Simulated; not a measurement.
# LiAg: the cost of one run

Program: an electronic-structure code. Level of theory: DFT PBEsol, frozen-core PAW, scalar-relativistic unless said. These are calculated values, not measurements.

## (1) The starting structure

The structure is cubic, space group Pm-3m (No. 221). The conventional cell has a = 3.168 Å, b = 3.168 Å, c = 3.168 Å, α = 90.00°, β = 90.00°, γ = 90.00°. Around Li (site symmetry m-3m) lie 8 Ag at 2.74 Å. Around Ag (site symmetry m-3m) lie 8 Li at 2.74 Å.

As a file:

```cif
data_structure
_symmetry_space_group_name_H-M 'P 1'
_symmetry_Int_Tables_number 1
_cell_length_a 3.1680
_cell_length_b 3.1680
_cell_length_c 3.1680
_cell_angle_alpha 90.000
_cell_angle_beta 90.000
_cell_angle_gamma 90.000
_cell_volume 31.79
loop_
_atom_site_label
_atom_site_type_symbol
_atom_site_fract_x
_atom_site_fract_y
_atom_site_fract_z
_atom_site_occupancy
Li1 Li 0.00000 0.00000 0.00000 1
Ag1 Ag 0.50000 0.50000 0.50000 1
```

Cartesian axes are those of the input's lattice vectors. The structure goes back to a database entry.

## (2) Cell and atoms relaxed, PAW

Contents of input.yaml:

```yaml
crystal:
  lattice:
    - [3.168, 0.0, 0.0]
    - [0.0, 3.168, 0.0]
    - [0.0, 0.0, 3.168]
  atoms:
    - { symbol: Li, position: [0.0, 0.0, 0.0] }
    - { symbol: Ag, position: [0.5, 0.5, 0.5] }
kpoints:
  mp_grid: { grid: [16, 16, 16] }
scf:
  occupations: { method: fermi_dirac, width: 0.1 }
hamiltonian:
  xc: pbesol
  pseudopotentials: { kind: paw }
relax:
  f_tol: 0.002
  max_steps: 80
  cell: {}
output:
  forces: true
  stress: true
```

Run with:

```bash
$ dft run input.yaml --threads 1 --pin off --max-ram 3072MiB --backend cpu --events-out ev --progress --plain --runs-dir out
```

Q: Estimate wall time and peak memory on 1 thread of Arm Neoverse V2, shared host.

About 13 s, with a peak of 0.36 GiB.
